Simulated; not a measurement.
# Y: settings compared

The input file (plane waves):

```yaml
crystal:
  lattice:
    - [2.999547, 0.0, 0.0]
    - [1.499774, -3.08351, 0.0]
    - [0.0, 0.0, -5.200405]
  atoms:
    - { symbol: "Y", position: [0.105, 0.79, 0.75] }
    - { symbol: "Y", position: [0.895, 0.21, 0.25] }
  symmetry: { tolerance: 0.0003 }
kpoints:
  mp_grid: { grid: [7, 7, 4], shift: [0, 0, 0] }
magnetization:
  spin_polarized: false
scf:
  occupations: { method: fermi_dirac }
hamiltonian:
  pseudopotentials: { kind: paw }
  xc: pbe
basis:
  ecutwfc: 420
output:
  forces: true
  stress: true
  eigenvalues: true
```

The command:

```bash
dft run input.yaml --threads 1 --pin off --max-ram 2560MiB --backend cpu --events-out ev --progress --plain --runs-dir out
```

Origin of the cell: a known structure type with other elements, at an estimated volume, so it need not be a known compound.

The smearing width isn't typed, so it takes its default of 0.1 eV.

Output of this run (shortened):

```
Pseudopotentials: kind: paw
Pseudopotential: Y, paw, valence charge 11, recommended cutoff 420 eV (normal), Y.paw
Functional definition: PBE
  exchange = pbe_x(kappa = kappa, mu = beta*pi^2/3)
  correlation = pbe_c(beta = beta)
Crystal: 2 atoms, lattice volume = 48.099 Å³
Basis set: ecut = 420 eV, 943 PW (Γ), exchange–correlation on 48×48×72 points (8 copies of the dense FFT grid, shifted against one another)
Bands: 15, of which v1, the nominal top of the filled ones, is band 11 counted from 1 (10 counted from 0)
Symmetry: 8 space group operations
Space group: Cmcm (ITA 63), of the structure as read, at distance tolerance 1.1e-3 Å
k-points: 48 of 196
Initial density: superposition of atomic densities (neutral atoms: chi_scale 0, normalization atom), corrected by the library's trained network
Functional: x = pbe(κ = 0.804, μ = 0.219515), c = pbe(β = 0.066725)
SCF iter   1: F=—  HF=-7696.267625 eV  Δρ=4.20e-3  dr2=7.83e-3
SCF iter   2: F=—  HF=-7696.267082 eV  Δρ=2.66e-3  dr2=3.50e-3
SCF iter   3: F=—  HF=-7696.266732 eV  Δρ=4.45e-4  dr2=6.13e-5
SCF iter   4: F=—  HF=-7696.266720 eV  Δρ=1.76e-4  dr2=8.72e-6
SCF iter   5: F=—  HF=-7696.266719 eV  Δρ=1.91e-5  dr2=1.09e-7
SCF iter   6: F=-7696.266719 eV  HF=-7696.266719 eV  Δρ=4.34e-6  dr2=6.91e-9
SCF 1 converged in 6 iterations: F = -7696.266719 eV  dr2 = 6.91e-9
SCF converged after 6 iterations
Free energy (F): -7696.266719 eV
Harris-Foulkes:  -7696.266719 eV  (|F-HF|=2.47e-9)
Internal energy: -7696.188269 eV  (E = F + TS)
E sigma→0 (E₀):  -7696.227494 eV
Entropy (-TS):   -0.078450 eV (-39.225 meV/atom)
Fermi energy:    13.258222 eV
--- Per-component energies (eV) ---
  E_band       = -147.751648
  E_kinetic    = 622.947327
  E_local      = -1004.217881  (includes V_loc(G=0)·N_el)
  E_nonlocal   = 102.391241
  E_hartree    = 321.434916
  E_xc         = -350.994281
  E_vxc        = -404.118066  (∫ρ·V_xc dr)
  E_paw        = -5651.601773  (= ΣΔE_a)
  E_vpaw       = -107.622141  (= ΣTr[D̂ρ^β])
  E_aug_tail   = 0.000006  (compensation charges beyond the density's cutoff)
  E_ewald      = -1736.147823
  E_smearing   = -0.078450  (= −TS)
  Σ components = -7696.266719   (vs F -7696.266719, Δ=0.00e0)
--- Forces (eV/Å), atoms counted from 1 ---
  atom   1  Y     -0.000000     0.650171    -0.000000
  atom   2  Y      0.000000    -0.650171     0.000000
  max |Σ_I F_I| component: 1.11e-16 eV/Å
--- Stress (GPa, compression-positive) ---
       20.713488       0.000001       0.000000
        0.000001      12.578964      -0.000000
        0.000000      -0.000000      19.152746
  P = ⅓ Tr σ = 17.4817 GPa (174.817 kbar)
```

The same input was run again with these changes:

1. `kpoints.mp_grid.grid` [7, 7, 4] → [2, 2, 1]; `scf.mixing.algorithm` default → anderson; `scf.mixing.beta` default → 0.5; `scf.mixing.ndim` default → 4
2. `basis.xc_grid` default → 4; `scf.occupations.method` fermi_dirac → methfessel_paxton; `scf.occupations.width` default → 0.01
3. `basis.ecutrho_ratio` default → 8; `basis.ecutwfc` 420 → "800 eV"; `scf.lower_state_search` default → "off"
4. `kpoints.mp_grid.grid` [7, 7, 4] → [1, 1, 1]; `scf.max_iter` default → 75

```tsv
run	end	SCF iterations	P (GPa)	max force component (eV/Å)	moment (μB)	ΔE(σ→0) (meV/atom)
base	converged	6	17.48	0.650	–	0
1	converged	7	6.21	1.038	–	-1009.71
2	converged	5	17.30	0.671	–	-1.82
3	converged	6	17.48	0.650	–	-0.26
4	converged	7	45.15	1.474	–	-363.03
```

Energies are compared only where functional, datasets, charge and starting cell are the same.

Not properties of the system: run 1 (too coarse or loose: `kpoints.mp_grid.grid` = [2, 2, 1]), run 4 (one k-point for a small cell).

Caveats of the base run: the k mesh is coarse if the cell is a metal.

Time of the base run: 1.1 s of wall time on 1 CPU thread(s) of a shared host, from the program's own first density.
